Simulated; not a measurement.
Here is a calculation.

The input input.yaml:

```yaml
crystal:
  lattice:
    - [2.79005, 0.0, 0.0]
    - [0.0, 2.79005, 0.0]
    - [0.0, 0.0, 2.79005]
  atoms:
    - { symbol: Nb, position: [0.0, 0.0, 0.0] }
    - { symbol: C, position: [0.5, 0.5, 0.5] }
hamiltonian:
  xc: pbe
  pseudopotentials: { kind: paw }
kpoints:
  mp_grid: { grid: [10, 10, 10] }
scf:
  occupations: { method: fermi_dirac, width: 0.05 }
output:
  forces: true
  stress: true
  eigenvalues: true
```

Potentials or basis: built-in PAW.

Command:

```bash
$ dft run input.yaml --threads 2 --pin off --max-ram 5632MiB --backend cpu --events-out ev --progress --plain --runs-dir out
```

**Question.** Predict the pressure.

**Answer.** -0.1 GPa.

**Question.** Predict the band gap on the k mesh.

**Answer.** None (metal or under the smearing width).
